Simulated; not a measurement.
Method: PBE, no spin polarisation; PAW, plane waves to 420 eV, 7×7×4 Γ-centred mesh, fermi-dirac occupations (width 0.0702 eV), atoms fixed.

Computed maps in the lattice plane spanned by b (left to right, 4.52 Å, 14 points from zero) and c (bottom to top, 7.42 Å, 22 points from zero), 90° apart, at height 0.333 along a. The fields are smooth PAW ones with compensation charges, not the true ones near nuclei.

Valence density. Digits on a logarithmic scale: 0 up to 0.03 e/Å³, each further digit a factor of 1.6, 9 from 1.3 e/Å³ up:
```
34554311000112
34443211000012
34443321111122
34444333333333
44554444566544
44554446899854
44444458999975
43333469999995
32223469999985
32222358999974
22222345788653
33333334555543
33443345666543
44444456788764
44444467999975
43333568999976
43223468999976
32223467999875
32223356777754
33333334555543
34444323333332
34554321222212
```

The cell is BaAg2Se2. Which atoms lie within 0.2 Å of this plane, and where (fractions of b and c)?

Ag at (0.67, 0.62), Se at (0.67, 0.25). The whole cell:
```yaml
crystal:
  lattice:
    - [4.52229, 0.00000, 0.00000]
    - [-2.26115, 3.91642, 0.00000]
    - [0.00000, 0.00000, 7.41755]
  atoms:
    - { symbol: Ba, position: [0.00000, 0.00000, 0.00000] }
    - { symbol: Ag, position: [0.33330, 0.66670, 0.62250] }
    - { symbol: Ag, position: [0.66670, 0.33330, 0.37750] }
    - { symbol: Se, position: [0.33330, 0.66670, 0.25290] }
    - { symbol: Se, position: [0.66670, 0.33330, 0.74710] }
```

Origin: a known structure type with other elements, at an estimated volume, so it need not be a known compound.

Cost: the run behind this (5 atoms in its input) took 61 s on one thread (processor not recorded). The program was a development build.
